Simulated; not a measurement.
Two free-standing sheets computed with an electronic-structure code: TiO₂ (1T monolayer, relaxed with r2SCAN, a = 2.973 Å); ZnF₂ (2H monolayer, relaxed with r2SCAN, a = 2.944 Å). Levels count from the vacuum; they are Kohn-Sham or hybrid levels of free sheets, without interface dipoles, strain from stacking or quasiparticle shifts. The cells were built from prototypes, so some may not be known phases; spin polarisation is off.

| level | TiO₂ valence top (eV) | TiO₂ conduction bottom (eV) | ZnF₂ valence top (eV) | ZnF₂ conduction bottom (eV) |
| --- | --- | --- | --- | --- |
| r2SCAN | -8.68 | -5.54 | -10.42 | -5.86 |
| HSE06 | -9.43 | -5.08 | -11.61 | -5.50 |
| PBE0 | -9.83 | -4.72 | -12.03 | -5.16 |

**Work out the band offsets of the pair with HSE06.** Valence offset: -9.43 − (-11.61) = 2.18 eV, with TiO₂ on top. Conduction offset: |-5.08 − (-5.50)| = 0.42 eV, with ZnF₂ lower.

**Which type of alignment is that, and where do carriers collect?** Type II: holes collect in TiO₂ and electrons in ZnF₂, across an interlayer gap of -5.50 − (-9.43) = 3.93 eV. All levels in the table give this type.

**What is the lattice mismatch?** (2.944 − 2.973)/2.973 = -1.0 %, small enough for a commensurate stack with little strain.

**Do the edges of ZnF₂ straddle the water redox levels at pH 0, −4.44 and −5.67 eV?** The conduction bottom, -5.50 eV, lies 1.06 eV below H⁺/H₂, and the valence top, -11.61 eV, 5.94 eV below O₂/H₂O: no.

Where an edge lies off the special points, it is a point of the mesh or the k point where a search put PBE's edge or least direct gap, reused for the other functionals, whose own edges may lie a little apart.

The meshes of the hybrids are coarse, so their gaps aren't converged to the digits shown.

For some runs the program warns that the potential is rough where the density is thin, which bears on empty states near the vacuum.

Cost: 12 timed runs behind this (inputs of 3 atoms) took 3.7 s to 3.2 min of wall time each (median 18 s), on 2 to 4 threads of AMD EPYC 7R13 (Zen 3) or Arm Neoverse N1, plus one NVIDIA H100 GPU for 4 of the runs. Among them: PBE band structure (2 runs), 3.7 to 6.5 s each on 2 to 4 threads; HSE06 single point (2 runs), 22 s to 3.2 min each on 2 to 4 threads, plus one NVIDIA H100 GPU for one of the runs. This isn't a like-for-like benchmark. The hosts were shared, and the program was a development build.
